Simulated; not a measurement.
# G0W0 run on BiF3 (Fm-3m)

Level of theory: G0W0@PBE, plasmon-pole screening, hard PAW set made for 700 eV.

Input files:

```json
{
 "crystal": {"lattice": [[0.0, 2.93, 2.93], [2.93, 0.0, 2.93], [2.93, 2.93, 0.0]], "atoms": [{"symbol": "Bi", "position": [0.0, 0.0, 0.0]}, {"symbol": "F", "position": [0.25, 0.25, 0.25]}, {"symbol": "F", "position": [0.5, 0.5, 0.5]}, {"symbol": "F", "position": [0.75, 0.75, 0.75]}]},
 "basis": {"precision": "f64", "xc_grid": 2, "ecutwfc": 700, "ecutrho_ratio": 4},
 "kpoints": {"mp_grid": {"grid": [4, 4, 4], "shift": [0, 0, 0]}},
 "hamiltonian": {"xc": "pbe", "dispersion": "none", "pseudopotentials": {"kind": "paw", "paw": {"Bi": "pseudopotentials/Bi.paw", "F": "pseudopotentials/F.paw"}}},
 "magnetization": {"spin_polarized": false},
 "scf": {"lower_state_search": "off", "max_iter": 200, "occupations": {"method": "fixed"}, "convergence": {"dr2_threshold": "1e-10 eV"}},
 "output": {},
 "gw": {"n_empty_bands": 324, "ecut_chi": 200, "ecutfock_ratio": 2, "qp_bands": ["v10", "c2"], "plasmon_pole_fit_frequency": 26.69}
}
```

Linearised quasiparticle energies, zero at the top filled Kohn-Sham level among these points. VB is the top filled band, CB the lowest empty one. Points in brackets are given in fractions of the reciprocal vectors.

| k | band | ε_KS (eV) | Σx − Vxc (eV) | Σc (eV) | Z | ε_QP (eV) |
| --- | --- | --- | --- | --- | --- | --- |
| Γ | VB | -0.99 | -7.03 | 5.68 | 0.76 | -2.02 |
| Γ | CB | 5.59 | 4.58 | -3.60 | 0.82 | 6.40 |
| (0.25, -0.5, -0.25) | VB | 0.00 | -7.16 | 6.03 | 0.76 | -0.86 |
| (0, 0.25, 0.25) | CB | 3.82 | 4.39 | -3.71 | 0.84 | 4.39 |
| Γ | VB-3 | -2.72 | -7.59 | 6.13 | 0.76 | -3.82 |
| Γ | VB-6 | -3.17 | -7.62 | 6.08 | 0.75 | -4.33 |
| Γ | VB-9 | -7.75 | -3.68 | 2.20 | 0.82 | -8.96 |
| Γ | CB+1 | 5.59 | 4.58 | -3.60 | 0.82 | 6.40 |

The gap (from k = (0.25, -0.5, -0.25) to k = (0, 0.25, 0.25)) opens from 3.82 eV to 5.25 eV.

Electronic (ion-clamped) dielectric constant on this mesh, from the head of the inverse dielectric matrix: 4.6.

The cell is a model at fixed atoms and needn't be the relaxed known crystal. Spin-orbit coupling is left out. The mesh is coarse, so these are values at the stated settings, not converged ones. Band sums or response are cut, so the gap isn't at its basis limit. The gap is read on the mesh, and the crystal's band edges can lie off it. Meshes this coarse can overestimate the dielectric constant by a tenth and more.
